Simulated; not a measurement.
## One structure, 3 elements: CoBi3, Bi3Rh, Bi3Ir

Plane-wave DFT with scalar-relativistic PAW potentials, cutoff 420 eV, Γ-centred meshes chosen by cell and gap, Gaussian smearing with energies taken to zero width. Every cell was relaxed (cell and atoms) in a run of its own, within the symmetry of its start. Functional: PBE.

All members share space group Pm-3m and the same sites; only the element on one set of sites changes (Co, Rh, Ir). Members needn't be the stable form of their composition. Energies over the elements, where given, are against the elements' standard states in the same functional (H₂, N₂, O₂ and halogens uncorrected, Hg as a solid). The first member:

Space group Pm-3m (No. 221). a = 4.749 Å, b = 4.749 Å, c = 4.749 Å, α = 90.00°, β = 90.00°, γ = 90.00°
```csv
atom,site,symmetry,x,y,z
Co,1a,m-3m,0.0000,0.0000,0.0000
Bi,3c,4/mm.m,0.0000,0.5000,0.5000
```

Problem. How do size, gap and binding change down the group?

Solution.
| compound | V (Å³/atom) | a (Å) | energy over elements (eV/atom) | largest moment (μB) |
| --- | --- | --- | --- | --- |
| CoBi3 | 26.78 | 4.749 | 0.607 | 1.69 |
| Bi3Rh | 26.01 | 4.703 | 0.280 | no spin |
| Bi3Ir | 25.70 | 4.685 | 0.517 | no spin |

Over the series the volume shrinks at each step down the group; all are metallic on the mesh; none is bound against its elements in this structure, and Rh comes closest. Ir is no larger than Rh here (25.70 against 26.01 Å³/atom), as one expects from the lanthanide contraction and relativistic shrinking of 6s.

Spin-orbit coupling is left out, which matters for the bands of heavy elements. For Tl, Pb and Bi spin-orbit coupling shifts energies too. Magnetic cells started from one order each; another order can shift an energy by tens of meV per atom.

Cost: 7 timed runs behind this needed 2.7 s to 2.6 min of wall time each (median 45 s), on 1 to 4 threads of Arm Neoverse V1 or Intel Xeon Platinum 8488C (Sapphire Rapids), where recorded. Launch command of the longest: `dft run input.yaml --threads 1 --pin off --max-ram 2560MiB --backend cpu --events-out ev --progress --plain --runs-dir out`. Some hosts were shared, and the program was a development build.
